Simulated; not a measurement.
# BaScIn (P1): convergence with k mesh

Aim: find how far k mesh must go before the results for BaScIn settle, at PBE. This setting moves, with any that are tied to it; all else stays.

Program: an electronic-structure code. These are calculated values, not measurements. Logs are shortened: lines on timing, memory, paths and dates and some standing lists are left out, and cuts for length are marked.

## (1) The cell of the first run

The typed cell holds 3 atoms: a = 7.792 Å, b = 7.792 Å, c = 7.792 Å, α = 29.71°, β = 29.71°, γ = 29.71°.

The cell was built by a generator and needn't be a form met in nature.

The cell isn't the ideal one: atoms moved at random, drawn with an rms of 0.05 Å.

## (2) With k mesh 3 × 3 × 3

input.yaml

```yaml
crystal:
  lattice:
    - [1.99733965, 1.15316458, 7.44252667]
    - [-1.99733965, 1.15316458, 7.44252667]
    - [0.0, -2.30632917, 7.44252667]
  atoms:
    - { symbol: Ba, position: [0.284562, 0.272643, 0.2504] }
    - { symbol: Sc, position: [0.741138, 0.726324, 0.737373] }
    - { symbol: In, position: [1.006954, 0.982782, 1.004096] }
hamiltonian:
  xc: pbe
  pseudopotentials: { kind: paw }
kpoints:
  mp_grid: { grid: [3, 3, 3] }
scf:
  occupations: { method: methfessel_paxton, width: 0.05 }
output:
  forces: true
  stress: true
  eigenvalues: true
```

Potentials or basis: built-in PAW.

Command:

```console
$ dft run input.yaml --threads 2 --pin off --max-ram 5632MiB --backend cpu --events-out ev --progress --plain --runs-dir out
```

Output:

```text
Warning: RAYON_NUM_THREADS=2 ignored (pool sized by the plan → 2); use --threads N
basis.fft_grid_basis auto: the FFT boxes are laid along the combinations [[1, 0, -1], [0, 1, -1], [0, 0, 1]] of the cell's own vectors, 3.995, 3.995 and 7.792 Å long. The dense box has 27×27×54 points. Along the cell's own vectors, as sized, it would have 54×54×54, 4.00 times as many. basis.fft_grid_basis: typed keeps the cell's own vectors: state it where this run's energies or levels are differenced outside the engine with another run's, or held beside a run that keeps those vectors.
Engine: dft, aarch64-unknown-linux-gnu
Pseudopotentials: kind: paw
Pseudopotential: Ba, paw, valence charge 10, recommended cutoff 420 eV (normal), Ba.paw
Pseudopotential: Sc, paw, valence charge 11, recommended cutoff 420 eV (normal), Sc.paw
Pseudopotential: In, paw, valence charge 13, recommended cutoff 420 eV (normal), In.paw
Functional definition: PBE
  parameter kappa = 0.804
  parameter beta = 0.06672455060314922
  exchange = pbe_x(kappa = kappa, mu = beta*pi^2/3)
  correlation = pbe_c(beta = beta)
Crystal: 3 atoms, lattice volume = 102.853 Å³
Basis set: ecut = 420 eV, 2017 PW (Γ), FFT grids on a1−a3, a2−a3, a3, exchange–correlation on 54×54×108 points (8 copies of the dense FFT grid, shifted against one another)
Bands: 21, of which v1, the nominal top of the filled ones, is band 17 counted from 1 (16 counted from 0)
Symmetry: 1 space group operations
Space group: P1 (ITA 1), of the structure as read, at distance tolerance 4.7e-5 Å
k-points: 14 of 27 (time reversal used)
Non-local potential: Ba, projectors of the file, l = 0: 3, l = 1: 2, l = 2: 2, l = 3: 2
Non-local potential: Sc, projectors of the file, l = 0: 3, l = 1: 2, l = 2: 3, l = 3: 1
Non-local potential: In, projectors of the file, l = 0: 2, l = 1: 2, l = 2: 2, l = 3: 2
PAW form: soft (Blöchl's): semilocal exchange-correlation on the pseudo side does not see the compensation charge
PAW one-centre angular grid: Ba, 194 points (default); XC on 64 Gauss nodes
PAW one-centre angular grid: Sc, 590 points (default); XC on 64 Gauss nodes
PAW one-centre angular grid: In, 590 points (default); XC on 64 Gauss nodes
Initial density: superposition of atomic densities (neutral atoms: chi_scale 0, normalization atom), corrected by the library's trained network
Initial wavefunctions: pseudopotential atomic-orbital guess
Functional: x = pbe(κ = 0.804, μ = 0.2195149727645171), c = pbe(β = 0.06672455060314922)
SCF iter   1: F=—  HF=-13678.776903 eV  |F-HF|=—  |Δ(HF+E_count)|=         —  Δρ=8.75e-3  dr2=5.52e-1  ethr=1.77e-3  ⟨swp⟩=6.5  Hψ=1623  notcnv=0
preconditioner: auto → LDOS  [metal: Δε(μ)=0.028 eV  Ē_g=10.951 eV  σ=0.050 eV  W_gap=0.46  n_scr=22 (ndim 8)  ℏωp=17.9 eV  f_vac=0.029  D(μ)=6.76/eV (n_scr^D=68)  β→1.0]
SCF iter   2: F=—  HF=-13678.760369 eV  |F-HF|=—  |Δ(HF+E_count)|=   1.65e-2  S|Δr|=    0.00e0  Δρ=1.07e-2  dr2=3.76e-1  ethr=1.62e-3  ⟨swp⟩=2.1  Hψ=479  notcnv=0
preconditioner: auto → Kerker (q_TF=auto, 2.269 Å⁻¹)  [metal: Δε(μ)=0.017 eV  Ē_g=11.031 eV  σ=0.050 eV  W_gap=0.28  n_scr=22 (ndim 8)  ℏωp=17.9 eV  f_vac=0.006  D(μ)=19.87/eV (n_scr^D=350)  β→0.5]
SCF iter   3: F=—  HF=-13678.722386 eV  |F-HF|=—  |Δ(HF+E_count)|=   3.80e-2  S|Δr|=    0.00e0  Δρ=2.77e-3  dr2=1.63e-2  ethr=1.11e-3  ⟨swp⟩=2.0  Hψ=361  notcnv=0
SCF iter   4: F=—  HF=-13678.721701 eV  |F-HF|=—  |Δ(HF+E_count)|=   6.85e-4  S|Δr|=    0.00e0  Δρ=1.60e-3  dr2=3.89e-3  ethr=4.79e-5  ⟨swp⟩=2.0  Hψ=361  notcnv=0
SCF iter   5: F=—  HF=-13678.721822 eV  |F-HF|=—  |Δ(HF+E_count)|=   1.21e-4  S|Δr|=    0.00e0  Δρ=4.16e-4  dr2=3.97e-4  ethr=1.15e-5  ⟨swp⟩=2.4  Hψ=418  notcnv=0
SCF iter   6: F=—  HF=-13678.721814 eV  |F-HF|=—  |Δ(HF+E_count)|=   7.39e-6  S|Δr|=    0.00e0  Δρ=1.49e-4  dr2=6.36e-5  ethr=1.17e-6  ⟨swp⟩=1.9  Hψ=422  notcnv=0
SCF iter   7: F=—  HF=-13678.721812 eV  |F-HF|=—  |Δ(HF+E_count)|=   2.08e-6  S|Δr|=    0.00e0  Δρ=5.99e-5  dr2=6.66e-6  ethr=1.87e-7  ⟨swp⟩=2.2  Hψ=388  notcnv=0
SCF iter   8: F=—  HF=-13678.721814 eV  |F-HF|=—  |Δ(HF+E_count)|=   1.25e-6  S|Δr|=    0.00e0  Δρ=2.06e-5  dr2=7.28e-7  ethr=1.96e-8  ⟨swp⟩=2.3  Hψ=408  notcnv=0
SCF iter   9: F=-13678.721814 eV  HF=-13678.721814 eV  |F-HF|=5.98e-10  |Δ(HF+E_count)|=   2.93e-7  S|Δr|=    0.00e0  Δρ=6.14e-6  dr2=7.25e-8  ethr=2.94e-10  ⟨swp⟩=3.9  Hψ=1268  notcnv=0
SCF 1 converged in 9 iterations: F = -13678.721814 eV  dr2 = 7.25e-8
SCF converged after 9 iterations
Stability not checked: this state was not tested for a lower state beside it, because cold or Methfessel-Paxton smearing, or corrected tetrahedra, fill the levels in a way that the test cannot read (fill_not_monotonic; see scf.lower_state_search)
Free energy (F): -13678.721814 eV
Harris-Foulkes:  -13678.721814 eV  (|F-HF|=5.98e-10)
Internal energy: -13678.719431 eV  (E = F + TS)
E sigma→0 (E₀):  -13678.721218 eV
Entropy (-TS):   -0.002382 eV (-0.794 meV/atom)
Fermi energy:    8.335853 eV
--- Per-component energies (eV) ---
  E_band       = -292.499450
  E_kinetic    = 686.037671
  E_local      = -3719.646053  (includes V_loc(G=0)·N_el)
  E_nonlocal   = 508.306851
  E_hartree    = 1527.373968
  E_xc         = -493.955141
  E_vxc        = -372.368773  (∫ρ·V_xc dr)
  E_paw        = -10333.067524  (= ΣΔE_a)
  E_vpaw       = -449.579389  (= ΣTr[D̂ρ^β])
  E_aug_tail   = 0.000033  (compensation charges beyond the density's cutoff)
  E_ewald      = -1853.769236
  E_smearing   = -0.002382  (= −TS)
  E_closure    = 0.000000  (closes the sum)
  Σ components = -13678.721814   (vs F -13678.721814, Δ=0.00e0)
--- Forces (eV/Å), atoms counted from 1 ---
  atom   1  Ba     0.14441739    -0.33850492    -7.00517977
  atom   2  Sc     0.00887221     0.05068344     1.93940340
  atom   3  In    -0.15329269     0.28778856     5.06561806
  max |Σ_I F_I| component: 1.58e-4 eV/Å
--- Stress (GPa, compression-positive) ---
       23.603125      -0.475706      -0.275353
       -0.475706      18.856848       0.868087
       -0.275352       0.868087      17.725662
  P = ⅓ Tr σ = 20.0619 GPa (200.619 kbar)
--- Band table (eV; the first three rows and the last of 14) ---
  k-point 0: bands = ["-41.8545", "-20.5285", "-20.4968", "-20.4279", "-19.5869", "-7.3149", "-7.1288", "-6.8047", "-6.6140", "-6.5911", "-5.0273", "-4.0289", "-3.9945", "2.1539", "5.6629", "7.7811", "8.1139", "8.1682", "9.4110", "9.4703", "9.5031"]
  k-point 1: bands = ["-41.8525", "-20.5243", "-20.5028", "-20.4562", "-19.4955", "-7.2886", "-7.0850", "-6.7465", "-6.5646", "-6.5385", "-5.4177", "-4.5613", "-4.2139", "3.1471", "6.1970", "7.3168", "8.3065", "8.3617", "8.5497", "9.3566", "9.9201"]
  k-point 2: bands = ["-41.8525", "-20.5321", "-20.5139", "-20.4372", "-19.4950", "-7.2106", "-7.0688", "-6.7032", "-6.6173", "-6.5593", "-5.4744", "-4.5600", "-4.2715", "3.1523", "6.2445", "7.3904", "8.3617", "8.4165", "8.5642", "9.3160", "9.9224"]
  k-point 13: bands = ["-41.8525", "-20.5286", "-20.5125", "-20.4422", "-19.4951", "-7.2248", "-7.0726", "-6.7217", "-6.6176", "-6.5379", "-5.4609", "-4.5646", "-4.2544", "3.1716", "6.2146", "7.4799", "8.2052", "8.3824", "8.5055", "9.3458", "9.9357"]
```

It took 1.8 s on 2 threads of Arm Neoverse V2, shared host; peak memory 0.35 GiB.

Results:

* Free energy: -13678.7218 eV
* Pressure: 20.1 GPa
* Largest force: 7.015 eV/Å
* Band gap on the k mesh: none (metal or under the smearing width)

## (3) With k mesh 4 × 4 × 4

Changes to input.yaml since step 2:

```diff
@@ -13,3 +13,3 @@
 kpoints:
-  mp_grid: { grid: [3, 3, 3] }
+  mp_grid: { grid: [4, 4, 4] }
 scf:
```

Potentials or basis: built-in PAW.

Command:

```console
$ dft run input.yaml --threads 2 --pin off --max-ram 5632MiB --backend cpu --events-out ev --progress --plain --runs-dir out
```

Wall time 3.5 s (2 threads of Arm Neoverse V2, shared host); peak memory 0.38 GiB.

What came out:

```
Free energy            : -13678.8907 eV
Pressure               : 20.0 GPa
Largest force          : 7.236 eV/Å
Band gap on the k mesh : none (metal or under the smearing width)
```

## (4) With k mesh 5 × 5 × 5

Changes to input.yaml since step 3:

```diff
@@ -13,3 +13,3 @@
 kpoints:
-  mp_grid: { grid: [4, 4, 4] }
+  mp_grid: { grid: [5, 5, 5] }
 scf:
```

Command:

```console
$ dft run input.yaml --threads 2 --pin off --max-ram 5632MiB --backend cpu --events-out ev --progress --plain --runs-dir out
```

Run time: 6.1 s. Hardware: 2 threads of Arm Neoverse V2, shared host; peak memory 0.42 GiB.

What came out:

- Free energy: -13678.9063 eV
- Pressure: 19.9 GPa
- Largest force: 7.116 eV/Å
- Band gap on the k mesh: none (metal or under the smearing width)

## (5) With k mesh 6 × 6 × 6

Changes to input.yaml since step 4:

```diff
@@ -13,3 +13,3 @@
 kpoints:
-  mp_grid: { grid: [5, 5, 5] }
+  mp_grid: { grid: [6, 6, 6] }
 scf:
```

Command:

```console
$ dft run input.yaml --threads 2 --pin off --max-ram 5632MiB --backend cpu --events-out ev --progress --plain --runs-dir out
```

Run time: 11 s. Hardware: 2 threads of Arm Neoverse V2, shared host; peak memory 0.49 GiB.

Results:

```
Free energy            : -13678.9253 eV
Pressure               : 19.8 GPa
Largest force          : 6.975 eV/Å
Band gap on the k mesh : none (metal or under the smearing width)
```

## (6) With k mesh 7 × 7 × 7

Changes to input.yaml since step 5:

```diff
@@ -13,3 +13,3 @@
 kpoints:
-  mp_grid: { grid: [6, 6, 6] }
+  mp_grid: { grid: [7, 7, 7] }
 scf:
```

Potentials or basis: built-in PAW.

Command:

```console
$ dft run input.yaml --threads 2 --pin off --max-ram 5632MiB --backend cpu --events-out ev --progress --plain --runs-dir out
```

It took 17 s on 2 threads of Arm Neoverse V2, shared host; peak memory 0.58 GiB.

The run converged. Its results:

```
Free energy            : -13678.9294 eV
Pressure               : 19.8 GPa
Largest force          : 7.019 eV/Å
Band gap on the k mesh : none (metal or under the smearing width)
```

## (7) With k mesh 9 × 9 × 9

Changes to input.yaml since step 6:

```diff
@@ -13,3 +13,3 @@
 kpoints:
-  mp_grid: { grid: [7, 7, 7] }
+  mp_grid: { grid: [9, 9, 9] }
 scf:
```

Command:

```console
$ dft run input.yaml --threads 2 --pin off --max-ram 5632MiB --backend cpu --events-out ev --progress --plain --runs-dir out
```

Run time: 36 s. Hardware: 2 threads of Arm Neoverse V2, shared host; peak memory 0.88 GiB.

Results (log left out):

| Property | Result |
| --- | --- |
| Free energy | -13678.9330 eV |
| Pressure | 19.8 GPa |
| Largest force | 6.954 eV/Å |
| Band gap on the k mesh | none (metal or under the smearing width) |

## (8) With k mesh 11 × 11 × 11

Changes to input.yaml since step 7:

```diff
@@ -13,3 +13,3 @@
 kpoints:
-  mp_grid: { grid: [9, 9, 9] }
+  mp_grid: { grid: [11, 11, 11] }
 scf:
```

Command:

```console
$ dft run input.yaml --threads 2 --pin off --max-ram 5632MiB --backend cpu --events-out ev --progress --plain --runs-dir out
```

It took 67 s on 2 threads of Arm Neoverse V2, shared host; peak memory 1.3 GiB.

The run converged. Its results:

```yaml
Free_energy: -13678.9329 eV
Pressure: 19.8 GPa
Largest_force: 6.942 eV/Å
Band_gap_on_the_k_mesh: none (metal or under the smearing width)
```

## (9) With k mesh 13 × 13 × 13

Changes to input.yaml since step 8:

```diff
@@ -13,3 +13,3 @@
 kpoints:
-  mp_grid: { grid: [11, 11, 11] }
+  mp_grid: { grid: [13, 13, 13] }
 scf:
```

Potentials or basis: built-in PAW.

Command:

```console
$ dft run input.yaml --threads 2 --pin off --max-ram 5632MiB --backend cpu --events-out ev --progress --plain --runs-dir out
```

It took 1.9 min on 2 threads of Arm Neoverse V2, shared host; peak memory 2 GiB.

The run converged. Its results:

```
Free energy            : -13678.9323 eV
Pressure               : 19.8 GPa
Largest force          : 6.947 eV/Å
Band gap on the k mesh : none (metal or under the smearing width)
```

## (10) The series at a glance

```
      k mesh  energy less the tightest run, at zero smearing (meV/atom)  pressure (GPa)  largest force (eV/Å)  SCF cycles  CPU time (s)  peak memory (GiB)
   3 × 3 × 3                                                      70.43           20.06                 7.015           9           3.3               0.35
   4 × 4 × 4                                                      13.99           19.96                 7.236           9           6.8               0.38
   5 × 5 × 5                                                       8.62           19.88                 7.116           9            12               0.42
   6 × 6 × 6                                                       2.41           19.80                 6.975           9            21               0.49
   7 × 7 × 7                                                       0.97           19.78                 7.019           9            34               0.58
   9 × 9 × 9                                                      -0.22           19.80                 6.954           9            71               0.88
11 × 11 × 11                                                      -0.20           19.81                 6.942           8           130                1.3
13 × 13 × 13                                                       0.00           19.82                 6.947           8           230                  2
```

Against the tightest run, the energy stays within 1 meV/atom from 7 × 7 × 7 on; the pressure stays within 0.1 GPa from 5 × 5 × 5 on. Not settled before the last step: the largest force (to 0.005 eV/Å). Meshes of other sizes hit other points, so gaps and Fermi surfaces needn't settle smoothly. The tightest run that finished is the yardstick and may itself not be fully converged.
